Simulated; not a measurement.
Two states of CrCdF$_{6}$

```
Cd Cr F
1.0
     2.69688    4.53007    0.13104
    -2.50039    4.41662    0.04070
     0.01696   -2.89172    4.71582
Cd Cr F
1 1 6
Direct
  0.50113 0.50191 0.50293
  0.99391 0.00367 0.99912
  0.22449 0.62814 0.77736
  0.92463 0.22199 0.77509
  0.62319 0.92359 0.77058
  0.78054 0.37439 0.22657
  0.07385 0.77786 0.21980
  0.37867 0.06574 0.22750
```

Level: r2SCAN, with U_eff = 3.56 eV on Cr d (all-electron-ortho-atomic projectors); 500 eV; 4×4×4 (shifted by 0.5, 0, 0.5 steps) mesh; fermi-dirac occupations (width 0.1 eV); the program, fixed geometry.

State A: no moments (no spin polarisation). State B: Cr2 up (collinear spin).

Question: Compare the two self-consistent states.

Answer: State B is lower by 272.2 meV an atom at zero smearing.

| state | free energy (meV/atom) | largest moment in a small sphere (μB) | net moment (μB/cell) | gap on mesh (eV) | pressure (GPa) | largest force (eV/Å) |
| --- | --- | --- | --- | --- | --- | --- |
| A | 272.1 | 0.00 | 0.00 | 1.26 | -6.5 | 1.26 |
| B | 0.0 | 1.73 | 2.00 | 1.56 | -6.1 | 1.20 |

Origin: a strained cell with displaced atoms, so it need not be a known compound. Caveats: an odd or shifted mesh can miss the band edges, so this level's true gap may be smaller.

Of two timed runs behind this (inputs of 8 atoms), the shorter needed 2 min of wall time and the longer 3.5 min, on one thread (processor not recorded). The program was a development build.
